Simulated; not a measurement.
# ThPb3, single run

The input file (plane waves):

```yaml
crystal:
  lattice:
    - [4.896755, 0.0, 0.0]
    - [0.0, 4.896755, 0.0]
    - [0.0, 0.0, 4.896755]
  atoms:
    - { symbol: Pb, position: [0.0, 0.5, 0.5] }
    - { symbol: Pb, position: [0.5, 0.0, 0.5] }
    - { symbol: Pb, position: [0.5, 0.5, 0.0] }
    - { symbol: Th, position: [0.0, 0.0, 0.0] }
  symmetry: { tolerance: 0.0003 }
kpoints:
  mp_grid: { grid: [4, 4, 4], shift: [0, 0, 0] }
magnetization:
  spin_polarized: false
scf:
  occupations: { method: gaussian, width: 0.025 }
hamiltonian:
  pseudopotentials: { kind: paw }
  xc: r2scan
basis:
  ecutwfc: 500
output:
  forces: true
  stress: true
  eigenvalues: true
  write_density: true
  write_potential: true
  elf: true
  volumetric_format: npy
```

Launch command:

```bash
dft run input.yaml --threads 1 --pin off --max-ram 2560MiB --backend cpu --events-out ev --progress --plain --runs-dir out
```

Origin of the cell: a known structure type with other elements, at an estimated volume, so it need not be a known compound.

Output (shortened):

```
SCF iter   1: F=—  HF=-49008.366019 eV  Δρ=1.24e-2  dr2=5.18e-1  dr2_τ=2.36e-2  defer=1
SCF iter   2: F=—  HF=-49008.348947 eV  Δρ=5.94e-3  dr2=1.26e-1  dr2_τ=4.40e-3  defer=15
SCF iter   3: F=—  HF=-49008.335700 eV  Δρ=1.59e-3  dr2=3.34e-3  dr2_τ=1.63e-4  defer=15
SCF iter   4: F=—  HF=-49008.337500 eV  Δρ=5.36e-4  dr2=5.18e-4  dr2_τ=4.08e-5  defer=15
SCF iter   5: F=—  HF=-49008.337913 eV  Δρ=2.25e-4  dr2=8.77e-5  dr2_τ=1.16e-6  defer=15
SCF iter   6: F=—  HF=-49008.338030 eV  Δρ=3.41e-5  dr2=1.53e-6  dr2_τ=5.25e-8  defer=13
SCF iter   7: F=—  HF=-49008.338032 eV  Δρ=1.37e-5  dr2=3.61e-7  dr2_τ=6.95e-9  defer=13
SCF iter   8: F=-49008.338033 eV  HF=-49008.338033 eV  Δρ=3.55e-6  dr2=1.85e-8  dr2_τ=2.79e-10
SCF 1 converged in 8 iterations: F = -49008.338033 eV  dr2 = 1.85e-8
SCF converged after 8 iterations
Free energy (F): -49008.338033 eV
Harris-Foulkes:  -49008.338033 eV  (|F-HF|=5.08e-9)
Internal energy: -49008.335380 eV  (E = F + TS)
E sigma→0 (E₀):  -49008.336706 eV
Entropy (-TS):   -0.002652 eV (-0.663 meV/atom)
Fermi energy:    12.957205 eV
--- Per-component energies (eV) ---
  E_band       = -87.813272
  E_kinetic    = 1095.699764
  E_local      = -3305.217758  (includes V_loc(G=0)·N_el)
  E_nonlocal   = 1209.560611
  E_hartree    = 1292.940964
  E_xc         = -995.050593
  E_vxc        = -628.586863  (∫ρ·V_xc dr)
  E_paw        = -43385.003972  (= ΣΔE_a)
  E_vpaw       = -1087.164449  (= ΣTr[D̂ρ^β])
  E_aug_tail   = 0.000058  (compensation charges beyond the density's cutoff)
  E_vtau       = 42.007940  (kinetic-family band-sum trace: ∫τ·v_τ [+ j·A + Jᵃ·Aᵃ] dr)
  E_ewald      = -4924.308761
  E_core_change = 3.044306  (= ΣΔE_core)
  E_smearing   = -0.002652  (= −TS)
  Σ components = -49008.338033   (vs F -49008.338033, Δ=0.00e0)
--- Forces (eV/Å), atoms counted from 1 ---
  atom   1  Pb     0.000000    -0.000000     0.000000
  atom   2  Pb     0.000000    -0.000000     0.000000
  atom   3  Pb    -0.000000    -0.000000    -0.000000
  atom   4  Th    -0.000000     0.000000    -0.000000
  max |Σ_I F_I| component: 0.0 eV/Å
--- Stress (GPa, compression-positive) ---
        0.517484      -0.000000       0.000000
       -0.000000       0.517484       0.000000
        0.000000      -0.000000       0.517484
  P = ⅓ Tr σ = 0.5175 GPa (5.175 kbar)
```

Caveats: no spin-orbit coupling, though heavy elements are present; the k mesh is coarse if the cell is a metal.

The run took 4.2 s of wall time on 1 CPU thread(s) of a shared host, from the program's own first density.
